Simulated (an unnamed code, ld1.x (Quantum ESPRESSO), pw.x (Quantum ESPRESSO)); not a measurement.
**Al (Z = 13): does the TM potential hold in the solid?**

```json
{"Element": "Al", "Generator": "ld1.x (Quantum ESPRESSO) 7.5", "Type": "norm-conserving Troullier–Martins (Kleinman–Bylander form)", "Functional": "PBE", "Relativity": "scalar-relativistic", "Frozen core": "[Ne]", "Valence charge": "3", "Reference configuration": "3s1.5 3p1.5", "Partial waves": "3s (bound): rc 2.05 bohr; 3p (bound): rc 1.65 bohr", "Local potential": "all-electron potential smoothed inside 1.60 bohr (lloc = -2)", "Core correction": "none"}
```

Crystal test: diamond Al in pw.x 7.5, no spin, 8³ k-points, Fermi–Dirac smearing 0.01 Ry, cutoffs 45/180 Ry. The reference is all-electron LAPW (unnamed code) with the same functional, mesh and smearing; V0 and B0 come from Birch–Murnaghan fits to the pressures at five volumes. Errors are pseudo minus all-electron; Δ is the rms difference of the E(V) curves that follow from these fits, minima aligned, over ±6 % about the mean V0. Mesh and smearing are coarse, so the numbers serve the comparison and aren't converged zero-temperature values; the lattice is a test structure that the element need not adopt.

```tsv
V (Å³/atom)	P all-electron (GPa)	P pseudo (GPa)
26.322	2.08	2.49
27.014	0.96	1.35
27.707	-0.02	0.35
28.400	-0.88	-0.53
29.092	-1.64	-1.30
```

All-electron: a0 = 6.051 Å (V0 = 27.69 Å³/atom), B0 = 36.9 GPa.

Pseudopotential: mean pressure error (GPa): +0.37; a0 (Å): 6.071; a0 error (%): +0.34; B0 error (%): -2.2; Δ (meV/atom): 2.2.

At the middle volume, how do free energy and pressure move when the wave cutoff is lowered (ecutrho kept at four times it)?

| cutoff (Ry) | shift of F (meV/atom) | shift of P (GPa) |
| --- | --- | --- |
| 20 | +193.6 | -0.34 |
| 27 | +73.4 | -1.01 |
| 36 | +9.7 | -0.33 |

The run at the middle volume (29 k-points, 7 iterations) took about 7.5 s on one core of a shared host (Intel(R) Xeon(R) Platinum 8259CL CPU @ 2.50GHz, 96 threads, 755 GiB, load 40).
